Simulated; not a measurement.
The elements of this relaxed trial crystal are hidden behind letters.

```
lattice vectors (Å)
   4.0994    0.0000    0.0000
  -2.0497    3.5502    0.0000
   0.0000    0.0000   12.7187
fractional positions
X 0.0000 0.0000 0.5559
X 0.3333 0.6667 0.8457
X 0.3333 0.6667 0.2818
X 0.0000 0.0000 0.0056
Z 0.3333 0.6667 0.4812
Z 0.0000 0.0000 0.7559
Z 0.0000 0.0000 0.2075
```

Computed with an electronic-structure code, DFT PBE, scalar-relativistic, plane waves, PAW. Plane waves to 420 eV, a 12×12×4 mesh through Γ for the 7-atom cell and 0.01 eV Gaussian smearing; no spin polarisation.

```
Space group                                : P3m1 (No. 156)
Conventional cell                          : a = 4.099 Å, c = 12.719 Å
Volume per atom                            : 26.44 Å³
Density                                    : 4.90 g/cm³
Energy over the elements                   : −0.438 eV/atom
Gap on the 12×12×4 mesh of the 7-atom cell : 0.05 eV
```

Energies are uncorrected and count from the elements' standard states at the same level.

**Question.** X is a d-block element of period 5 and Z is a p-block element of period 3. Which elements are they?

**Answer.** X = Cd, Z = S, so the formula is Cd4S3. Density times volume gives a mean mass of 4.90 × 26.44/1.6605 = 78.0 u per atom, and this set has 78.0 u. Among the elements that the hints allow, noble gases aside, only these give it. Around Cd on its first site lie 4 S at 2.54–2.55 Å; Cd on its second site has 3 S at 2.63 Å and 3 Cd at 3.12 Å; S on its first site is surrounded by 4 Cd at 2.54–2.55 Å; 4 more sites not described.

A later test with randomly moved atoms led to a structure 51 meV/atom lower, so this end is a saddle point or a shallow minimum. Another cell of the same search, in Cm, lies 51 meV/atom lower, so this cell isn't the stable form at this level. Small gaps are read on the mesh alone, and bands can cross between its points.

Cost: 3 of the runs behind this (PBE cell relaxation; inputs of 7 atoms) needed 45 s to 7.4 min of wall time each, on one thread of Arm Neoverse V2. Launch command: `dft run input.yaml --threads 1 --pin off --max-ram 2560MiB --backend cpu --events-out ev --progress --plain --runs-dir out`. The hosts were shared, so the times are rough. The program was a development build.
